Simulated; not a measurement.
## MgZr2O3: which arrangement of Mg and Zr?

Level of theory: DFT PBE, scalar-relativistic, plane waves, PAW. All cells share a 420 eV cutoff and Γ-centred k meshes spaced at most about 0.3 Å⁻¹ (about 0.25 or finer for metals, 2π included). No spin polarisation.

All energies are static (0 K, no zero-point motion). Each row is a relaxed arrangement of Mg and Zr on shared sites of the rock salt type. The column n gives the unlike atoms among the 12 nearest shared sites, averaged over those sites; energies count from the lowest row.

```csv
row,space group,source,atoms,n (of 12),V (Å³/atom),gap on mesh (eV),ΔE (meV/atom)
1,P-3m1 (No. 164),invented,6,4.00,11.30,0,0.0
2,C2/m (No. 12),invented,12,6.00,11.39,0,?
3,Immm (No. 71),invented,6,6.67,11.39,0,23.6
```

The cell of row 2:

```
Mg Zr O
1.0
     2.68270   -4.64692    0.00000
     2.68270    4.64692    0.00000
    -1.76807    0.00000    5.48253
Mg Zr O
2 4 6
Direct
  0.83332 0.16668 0.00000
  0.16668 0.83332 0.00000
  0.00000 0.00000 0.50000
  0.33527 0.66473 0.50000
  0.66473 0.33527 0.50000
  0.50000 0.50000 0.00000
  0.07922 0.43118 0.78923
  0.56882 0.92078 0.21077
  0.43118 0.07922 0.78923
  0.92078 0.56882 0.21077
  0.78296 0.78296 0.79382
  0.21704 0.21704 0.20618
```

Problem. Take rows 1 and 3 to fix a model with nearest pairs alone, and estimate the missing value.

Solution. The slope is (23.6 − 0.0)/(6.67 − 4.00) = 8.84 meV/atom for each unlike neighbour. At n = 6.00 that gives 0.0 + (8.84) × (6.00 − 4.00) = 17.7 meV/atom. The computed value is 20.9 meV/atom, so the model is off by -3.2. For this one row the model comes near; strain from unlike sizes and farther pairs are left out.

For metals, differences of a few meV/atom aren't resolved. Only small cells were tried; in real samples the shared sites are often disordered. Some candidate types were left out of the draw beforehand, so a known form may be missing.
